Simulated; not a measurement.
The calculation used DFT PBE, scalar-relativistic, plane waves, PAW. All cells share a 420 eV cutoff and Γ-centred k meshes spaced at most about 0.3 Å⁻¹ (about 0.25 or finer for metals, 2π included). No spin polarisation.

Temperature and zero-point effects are left out.

Two relaxed structures of TlSnH3:

1.

```yaml
crystal:
  lattice:
    - [4.21950, 0.00000, 0.00000]
    - [0.00000, 4.21950, 0.00000]
    - [0.00000, 0.00000, 4.21950]
  atoms:
    - { symbol: Tl, position: [0.50000, 0.50000, 0.50000] }
    - { symbol: Sn, position: [0.00000, 0.00000, 0.00000] }
    - { symbol: H, position: [0.50000, 0.00000, 0.50000] }
    - { symbol: H, position: [0.00000, 0.50000, 0.50000] }
    - { symbol: H, position: [0.50000, 0.50000, 0.00000] }
```

2.

```yaml
crystal:
  lattice:
    - [0.00000, 4.34544, 4.34544]
    - [4.34544, 0.00000, 4.34544]
    - [4.34544, 4.34544, 0.00000]
  atoms:
    - { symbol: Tl, position: [0.00000, 0.00000, 0.00000] }
    - { symbol: Tl, position: [0.25000, 0.25000, 0.25000] }
    - { symbol: Sn, position: [0.75000, 0.75000, 0.75000] }
    - { symbol: Sn, position: [0.50000, 0.50000, 0.50000] }
    - { symbol: H, position: [0.52939, 0.97061, 0.97061] }
    - { symbol: H, position: [0.97061, 0.52939, 0.52939] }
    - { symbol: H, position: [0.52939, 0.97061, 0.52939] }
    - { symbol: H, position: [0.97061, 0.52939, 0.97061] }
    - { symbol: H, position: [0.52939, 0.52939, 0.97061] }
    - { symbol: H, position: [0.97061, 0.97061, 0.52939] }
```

Problem. Which form is favoured at zero pressure, and by what margin per atom?

Solution. Cell 2 is lower, by 221 meV/atom. Cell 1 has the cubic perovskite type, space group Pm-3m (No. 221), 15.0 Å³/atom and no gap on its mesh; cell 2 has space group F-43m (No. 216), 16.4 Å³/atom and no gap. Counting H atoms around Sn and Tl (those within 1.25 times the shortest such distance or 1.15 times the sum of covalent radii; the shortest distance is added where it is long for a bond; a slash parts the counts of unlike sites), cell 1 has Tl 6, Sn 12 from 3.0 Å and cell 2 has Tl 6/12 from 3.1 Å, Sn 6/12 from 3.1 Å. The lower one is the more open, so pressure narrows the difference. Even the lower one lies +0.51 eV/atom against the reference forms of the elements (uncorrected), so neither is stable at this level. Both come from invented guesses. The lowest form computed isn't among them: it has space group P4/mmm (No. 123), 16.0 Å³/atom and lies 184 meV/atom below the best shown.

These runs have no spin–orbit coupling, which can matter for Tl. With hydrogen, zero-point motion can shift such differences by 10 meV/atom or more. Cells relaxed within their symmetry can be saddle points. Some structure types and database cells were kept out of the candidates from the start, so a known form may be missing.
